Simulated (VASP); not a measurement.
A run of VASP 6.6.1 is set up as follows.

Contents of INCAR:

```
PREC = Accurate ; ENCUT = 520
EDIFF = 1E-7 ; ISMEAR = 0
SIGMA = 0.1 ; LREAL = False
LASPH = True ; NELM = 100
ALGO = Fast ; ISIF = 2
LWAVE = False ; LCHARG = False
LDIPOL = True ; IDIPOL = 3
DIPOL = 0.5 0.5 0.500 ; GGA = PE
NBANDS = 20
```

File KPOINTS:

```
Automatic mesh
0
Gamma
  4 4 1
```

The input POSCAR:

```
ZnF2
1.0
    4.3649800000      0.0000000000      0.0000000000
   -1.1751070000      4.2038280000      0.0000000000
    0.0000000000      0.0000000000     14.0000000000
Zn F
1 2
Direct
    0.5000000000      0.5000000000      0.5000000000
    0.0807035200      0.9192964800      0.5000000000
    0.9192964800      0.0807035200      0.5000000000
```

Potentials or basis: VASP PAW PBE potentials, release 64 (Zn, F).

The run is started by

```console
$ cat potpaw_PBE.64/Zn/POTCAR potpaw_PBE.64/F/POTCAR > POTCAR
$ mpirun -np 1 vasp_std > vasp.out
```

**Question.** Predict the largest force.

**Answer.** 30.202 eV/Å.

**Question.** What does it give for the band gap on the k mesh?

**Answer.** 3.26 eV, indirect (least direct gap 3.34 eV).

Forces on the atoms (eV/Å):
```
Zn    0.000   0.000   0.000
F    24.060 -18.257   0.000
F   -24.060  18.257   0.000
```

Caveat: the standard files for N, O and F lose accuracy on very short bonds.

Cost: the PBE single point behind this (3 atoms in its input) took 35 s of wall time on one MPI rank of AMD EPYC 9R14 (Zen 4). The host was shared, so the time is rough.
